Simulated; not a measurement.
The system is CoP.

```
Co P
1.0
     2.73911    0.00000    0.00000
     0.00000    2.73911    0.00000
     0.00000    0.00000    2.96042
Co P
1 1
Direct
  0.00000 0.00000 0.00000
  0.50000 0.50000 0.50000
```

The cell was built by a generator and needn't be a form met in nature.

Base run:

```yaml
Program: an electronic-structure code
Functional: PBE
Potentials_or_basis: built-in PAW
Cutoff: "420 eV (not typed: the program's choice for these potentials)"
k_mesh: 10 × 10 × 9
Occupations: fermi-dirac, width 0.05 eV
Spin: no spin polarisation
```

Its results: band gap on the k mesh none (metal or under the smearing width); pressure -1.2 GPa.

Q: The run is repeated on the same cell with these changes: spin from no spin polarisation to collinear spin, ferromagnetic start. What comes out?

A: Band gap on the k mesh none (metal or under the smearing width); pressure 0.0 GPa; net moment 0.41 μB per cell; site moments Co +0.43; P +0.00 μB.

Caveats: a cell with one magnetic atom can't hold antiferromagnetic order, which such compounds often take (some runs).

Time and hardware: of two timed runs behind this (PBE single point; inputs of 2 atoms), the shorter needed 0.62 s of wall time and the longer 2.5 s, on 2 threads of Intel Xeon 6975P-C (Granite Rapids). The hosts were shared, so the times are rough. The program was a development build.
